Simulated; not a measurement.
Trial structures of SmBAs₂: starts and ends

These are results of DFT PBE, scalar-relativistic, plane waves, PAW, and for the lanthanide a 4f-in-core norm-conserving potential, not measurements. Settings: cutoff 690 eV, Γ-centred meshes spaced at most about 0.3 Å⁻¹, and about 0.25 Å⁻¹ or finer for metals (2π included), Gaussian smearing. No spin polarisation in the final relaxations.

Each guess was relaxed in cell and atoms at zero pressure, within the symmetry of its start. Temperature and zero-point effects are left out. Coordination counts As or B atoms around Sm (for each partner element, those within 1.25 times its shortest distance or 1.15 times the sum of covalent radii, where it is the nearest in units of that sum or under 1.3; a plus sign parts groups by distance over the sum of covalent radii).

```tsv
guess	made from	start group	V start (Å³/atom)	end group	V end (Å³/atom)	coordination at the end	gap on mesh (eV)	E over the lowest end (meV/atom)
1	random cell	I-4m2	22.7	I-4m2	29.9	Sm 4+4	0	76
2	random cell	P4/mmm	20.4	?	?	?	?	?
3	Mn2SbAs type	P-6m2	20.4	P-6m2	22.9	Sm 6	0	416
4	TbErTe2 type	P4/mmm	19.9	P4/mmm	22.5	Sm 6	0	458
5	CaH2Pd type	P4/mmm	18.3	P4/mmm	20.8	Sm 8	0	0
```

Guess 2 as it starts:

```xyz
4
Lattice="4.3021 0.0000 0.0000 0.0000 4.3021 0.0000 0.0000 0.0000 4.4170" Properties=species:S:1:pos:R:3 pbc="T T T"
Sm    0.0000    0.0000    2.2085
B     0.0000    0.0000    0.0000
As    0.0000    2.1511    2.2085
As    2.1511    0.0000    2.2085
```

Question: Fill in the missing row: what does this guess relax into, and where does it rank?

Answer: It ends in space group P4/mmm (No. 123), with a = 5.557 Å, c = 5.155 Å, 39.8 Å³/atom and no gap. It lies 1.37 eV/atom over the lowest end, above guess 4 and so the highest of the set. Counting As or B atoms around Sm, this end has Sm 6 and the lowest (guess 5) has Sm 8.

```cif
data_structure
_symmetry_space_group_name_H-M 'P4/mmm'
_symmetry_Int_Tables_number 123
_cell_length_a 5.5574
_cell_length_b 5.5574
_cell_length_c 5.1551
_cell_angle_alpha 90.000
_cell_angle_beta 90.000
_cell_angle_gamma 90.000
_cell_volume 159.21
loop_
_atom_site_label
_atom_site_type_symbol
_atom_site_symmetry_multiplicity
_atom_site_Wyckoff_symbol
_atom_site_fract_x
_atom_site_fract_y
_atom_site_fract_z
_atom_site_occupancy
Sm1 Sm 1 b 0.00000 0.00000 0.50000 1
B1 B 1 a 0.00000 0.00000 0.00000 1
As1 As 2 e 0.00000 0.50000 0.50000 1
```

The zero of energy is the elements' standard structures at the same level; no fitted shifts are applied.

Question: Is the lowest end bound against the elements?

Answer: Too close to call: its formation energy is −0.01 eV/atom. The formation energy is too near zero to say whether this cell lies below the elements.

The reference form of As is held partly by dispersion forces, which this level lacks. Cells relaxed within their symmetry can be saddle points. A lower structure may well exist outside this small set. Some structure types and database cells were kept out of the candidates from the start, so a known form may be missing.

The lanthanide is trivalent by construction, without f bands, f moments or other valences. The reference runs of the other elements, and any phases without the lanthanide, used 420 eV, which shifts energies against them by under 10 meV/atom. The lanthanide's reference is the lowest of its hcp, dhcp and fcc cells.

Time and hardware: 5 of the runs behind this (PBE cell relaxation; inputs of 4 atoms) took 2 to 6.5 min of wall time each (median 3.9 min), on one thread of Arm Neoverse V1. Launch command: `dft run input.yaml --threads 1 --pin off --max-ram 2560MiB --backend cpu --events-out ev --progress --plain --runs-dir out`. The hosts were shared with other jobs. The program was a development build.
